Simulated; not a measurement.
Computed with DFT PBE, scalar-relativistic, plane waves, PAW, and for the lanthanide a 4f-in-core norm-conserving potential. Settings: cutoff 690 eV, Γ-centred meshes spaced at most about 0.3 Å⁻¹, and about 0.25 Å⁻¹ or finer for metals (2π included), Gaussian smearing. No spin polarisation.

Temperature and zero-point effects are left out.

Task: Order these relaxed structures of Sm3H by energy, lowest first, with the energy over the lowest of them.
1.

Space group Pm-3n (No. 223). a = 6.070 Å, b = 6.070 Å, c = 6.070 Å, α = 90.00°, β = 90.00°, γ = 90.00°
```
atom  site  symmetry       x       y       z
  Sm    6c     -4m.2  0.2500  0.0000  0.5000
   H    2a      m-3. 0.0000  0.0000  0.0000
```

2.

Space group Cmmm (No. 65). a = 3.601 Å, b = 6.146 Å, c = 9.251 Å, α = 90.00°, β = 90.00°, γ = 90.00°
```tsv
atom	site	symmetry	x	y	z
Sm	4l	mm2	0.5000	0.0000	0.8215
Sm	2d	mmm	0.0000	0.0000	0.5000
H	2a	mmm	0.0000	0.0000	0.0000
```

3.

Space group P6_3/mmc (No. 194). a = 8.580 Å, b = 8.580 Å, c = 3.464 Å, α = 90.00°, β = 90.00°, γ = 120.00°
```csv
atom,site,symmetry,x,y,z
Sm,6h,mm2,0.7969,0.5939,0.2500
H,2c,-6m2,0.3333,0.6667,0.2500
```

4.

Space group P6/mmm (No. 191). a = 5.618 Å, b = 5.618 Å, c = 4.010 Å, α = 90.00°, β = 90.00°, γ = 120.00°
```csv
atom,site,symmetry,x,y,z
Sm,1b,6/mmm,0.0000,0.0000,0.5000
Sm,2c,-6m2,0.3333,0.6667,0.0000
H,1a,6/mmm,0.0000,0.0000,0.0000
```

Result: 2 (0 meV/atom), 4 (139 meV/atom), 3 (192 meV/atom), 1 (593 meV/atom). Forms: cell 2 Cmmm; cell 4 P6/mmm; cell 3 P6_3/mmc; cell 1 A15 type, Pm-3n. Counting Sm atoms around H (those within 1.25 times the shortest such distance or 1.15 times the sum of covalent radii, 1.27 where that leaves under three; the shortest distance is added where it exceeds 1.18 times the sum of covalent radii): cell 2 has H 4; cell 4 has H 2; cell 3 has H 6; cell 1 has H 12 from 3.4 Å. All come from invented guesses.

With hydrogen, zero-point motion can shift such differences by 10 meV/atom or more. Cells relaxed within their symmetry can be saddle points. Some types were kept out of the candidates beforehand, so the set may lack a known form.

The lanthanide is trivalent by construction, without f bands, f moments or other valences.
